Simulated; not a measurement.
Input

```yaml
crystal:
  lattice:
    - [3.9472164374, 0.0, 0.0]
    - [-1.9736082187, 3.418389709, 0.0]
    - [0.0, 0.0, 2.4889000761]
  atoms:
    - { symbol: Mn, position: [1.0, 0.0, 0.0] }
    - { symbol: Mn, position: [0.3333333333, 0.6666666667, 0.5] }
    - { symbol: Mn, position: [0.6666666667, 0.3333333333, 0.5] }
hamiltonian:
  xc: blyp
  pseudopotentials:
    kind: paw
    paw:
      Mn: "pseudopotentials/Mn.paw"
basis:
  ecutwfc: 420
  fft_grid_basis: typed
kpoints:
  mp_grid: { grid: [12, 12, 17], shift: [0, 0, 0] }
magnetization:
  spin_polarized: false
scf:
  occupations: { method: fermi_dirac, width: 0.1 }
```

Output

```
Engine: dft, aarch64-unknown-linux-gnu
Pseudopotentials: kind: paw
Pseudopotential: Mn, paw, valence charge 15, recommended cutoff 420 eV (normal) 
Functional definition: BLYP
  parameter beta = 0.0042
  parameter a = 0.04918
  parameter b = 0.132
  parameter c = 0.2533
  parameter d = 0.349
  exchange = b88_x(beta = beta)
  correlation = lyp_c(a = a, b = b, c = c, d = d)
Crystal: 3 atoms, lattice volume = 33.583 Å³
Basis set: ecut = 420 eV, 645 PW (Γ), exchange–correlation on 54×54×36 points (8 copies of the dense FFT grid, shifted against one another)
Bands: 27, of which v1, the nominal top of the filled ones, is band 23 counted from 1 (22 counted from 0)
Symmetry: 24 space group operations
Space group: P6/mmm (ITA 191), of the structure as read, at distance tolerance 3.2e-5 Å
k-points: 171 of 2448
Non-local potential: Mn, projectors of the file, l = 0: 3, l = 1: 2, l = 2: 3, l = 3: 1
PAW form: soft (Blöchl's): semilocal exchange-correlation on the pseudo side does not see the compensation charge
PAW frozen core: Mn, regenerated for the run's functional, and the local potential with it (the file was generated under x = pbe(κ = 0.804, μ = 0.2195149727645171), c = pbe(β = 0.06672455060314922))
PAW one-centre angular grid: Mn, 590 points (default); XC on 64 Gauss nodes
Initial density: superposition of atomic densities (neutral atoms: chi_scale 0, normalization atom), corrected by the library's trained network
Initial wavefunctions: pseudopotential atomic-orbital guess
Functional: x = b88, c = lyp
SCF iter   1: F=—  HF=-11718.078217 eV  |F-HF|=—  |Δ(HF+E_count)|=         —  Δρ=3.41e-2  dr2=2.94e-1  ethr=1.77e-3  ⟨swp⟩=3.3  Hψ=14158  notcnv=0
SCF iter   2: F=—  HF=-11718.022587 eV  |F-HF|=—  |Δ(HF+E_count)|=   5.56e-2  Δρ=9.19e-3  dr2=2.35e-2  ethr=6.52e-4  ⟨swp⟩=2.3  Hψ=7948  notcnv=0
SCF iter   3: F=—  HF=-11718.017929 eV  |F-HF|=—  |Δ(HF+E_count)|=   4.66e-3  Δρ=2.67e-3  dr2=1.44e-3  ethr=5.21e-5  ⟨swp⟩=2.0  Hψ=6201  notcnv=0
SCF iter   4: F=—  HF=-11718.018171 eV  |F-HF|=—  |Δ(HF+E_count)|=   2.42e-4  Δρ=8.77e-4  dr2=1.44e-4  ethr=3.20e-6  ⟨swp⟩=2.0  Hψ=7279  notcnv=0
SCF iter   5: F=—  HF=-11718.018189 eV  |F-HF|=—  |Δ(HF+E_count)|=   1.71e-5  Δρ=2.16e-4  dr2=5.72e-6  ethr=3.19e-7  ⟨swp⟩=2.0  Hψ=7077  notcnv=0
SCF iter   6: F=—  HF=-11718.018183 eV  |F-HF|=—  |Δ(HF+E_count)|=   5.21e-6  Δρ=5.21e-5  dr2=6.13e-7  ethr=1.27e-8  ⟨swp⟩=2.0  Hψ=7898  notcnv=0
SCF iter   7: F=-11718.018183 eV  HF=-11718.018183 eV  |F-HF|=3.69e-9  |Δ(HF+E_count)|=   3.73e-8  Δρ=8.29e-6  dr2=1.35e-8  ethr=2.22e-10  ⟨swp⟩=3.0  Hψ=12232  notcnv=0
SCF 1 converged in 7 iterations: F = -11718.018183 eV  dr2 = 1.35e-8
SCF converged after 7 iterations
Free energy (F): -11718.018183 eV
Harris-Foulkes:  -11718.018183 eV  (|F-HF|=3.69e-9)
Internal energy: -11717.896515 eV  (E = F + TS)
E sigma→0 (E₀):  -11717.957349 eV
Entropy (-TS):   -0.121668 eV (-40.556 meV/atom)
Fermi energy:    19.777642 eV
--- Per-component energies (eV) ---
  E_band       = -487.565363
  E_kinetic    = 926.144578
  E_local      = -4856.321398  (includes V_loc(G=0)·N_el)
  E_nonlocal   = 710.299585
  E_hartree    = 2024.476923
  E_xc         = -340.679434
  E_vxc        = -435.529091  (∫ρ·V_xc dr)
  E_paw        = -3920.361604  (= ΣΔE_a)
  E_vpaw       = -881.102711  (= ΣTr[D̂ρ^β])
  E_aug_tail   = -0.000029  (compensation charges beyond the density's cutoff)
  E_ewald      = -6261.492282
  E_core_change = 0.037147  (= ΣΔE_core)
  E_smearing   = -0.121668  (= −TS)
  E_closure    = -0.000000  (closes the sum)
  Σ components = -11718.018183   (vs F -11718.018183, Δ=0.00e0)
```

Time and hardware: the run behind this (3 atoms in its input) took 5.3 s on 2 threads (processor not recorded). The program was a development build.
